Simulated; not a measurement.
# Pressure against volume in MgTi2N3

It was reached by relaxing an invented guess, and it needn't be the stable form of this composition.

These are results of an electronic-structure code, DFT PBE, scalar-relativistic, plane waves, PAW, not measurements. Cutoff 420 eV, Γ-centred 12×12×4 mesh (6-atom cell), Gaussian smearing of 0.10 eV, no spin polarisation.

```xyz
6
Lattice="3.0099 0.0000 0.0000 -1.5049 2.6066 0.0000 0.0000 0.0000 7.4903" Properties=species:S:1:pos:R:3 pbc="T T T"
Mg    0.0000    0.0000    3.7451
Ti    0.0000    1.7378    1.2439
Ti    1.5049    0.8689    6.2463
N     0.0000    1.7378    5.1000
N     1.5049    0.8689    2.3903
N     0.0000    0.0000    0.0000
```

The cell was set to several volumes, with shape and atoms relaxed at each where symmetry leaves them free. Pressure is positive in compression, and energies count from the lowest row. No row has a gap on its mesh.

```tsv
row	V (Å³/atom)	P (GPa)	ΔE (meV/atom)
1	8.619	37.06	121.4
2	8.913	?	?
3	9.207	15.60	27.0
4	9.501	7.17	6.3
5	9.794	-0.02	0.0
6	10.088	-6.18	5.9
7	10.382	-11.45	22.2
8	10.774	-17.29	57.6
```

Task: Find B = −V·ΔP/ΔV from rows 4 and 6 and from rows 1 and 3, and from the two its slope B′ and its value B0 at zero pressure.

Result: Rows 4 and 6 give −(9.501 + 10.088)/2 × (-6.18 − (7.17))/(10.088 − 9.501) = 222.8 GPa at a mean pressure of 0.50 GPa. Rows 1 and 3 give −(8.619 + 9.207)/2 × (15.60 − (37.06))/(9.207 − 8.619) = 325.3 GPa at a mean pressure of 26.33 GPa. So B′ = (325.3 − 222.8)/(26.33 − (0.50)) = 3.97 and B0 = 222.8 − 3.97 × (0.50) = 220.8 GPa. A third-order Birch–Murnaghan fit to all the energies gives B0 = 221.8 GPa and B′ = 4.2.

Task: Estimate the pressure and energy of row 2.

Result: From row 5, V0 = 9.794 × (1 + (-0.02)/220.8) = 9.793 Å³/atom. Murnaghan's form P = (B0/B′)·[(V0/V)^B′ − 1] gives (220.8/3.97) × [(9.793/8.913)^3.97 − 1] = 25.21 GPa; the computed pressure is 25.48 GPa, so the estimate is off by -0.27 GPa. The work of compression from row 3, with the mean of the two pressures, gives ΔE = 27.0 + (25.21 + 15.60)/2 × (9.207 − 8.913)/160.2 × 1000 = 64.4 meV/atom (1 eV/Å³ = 160.2 GPa); the computed value is 64.4 meV/atom.

All volumes keep the k mesh of the relaxed cell. A later test with randomly moved atoms came back to the same energy, though modes that don't fit the test's cell weren't probed.

Wall time of the runs with 6 atoms in the input, where recorded: PBE cell relaxation (2 runs), 22 to 29 s each; PBE fixed-volume relaxation (7 runs), 21 to 36 s each. They ran on one thread of AMD EPYC 7R43 (Zen 3). Launch command: `dft run input.yaml --threads 1 --pin off --max-ram 2560MiB --backend cpu --events-out ev --progress --plain --runs-dir out`. The times give a sense of scale, and aren't a controlled comparison. The hosts were shared, so the times are rough. The program was a development build.
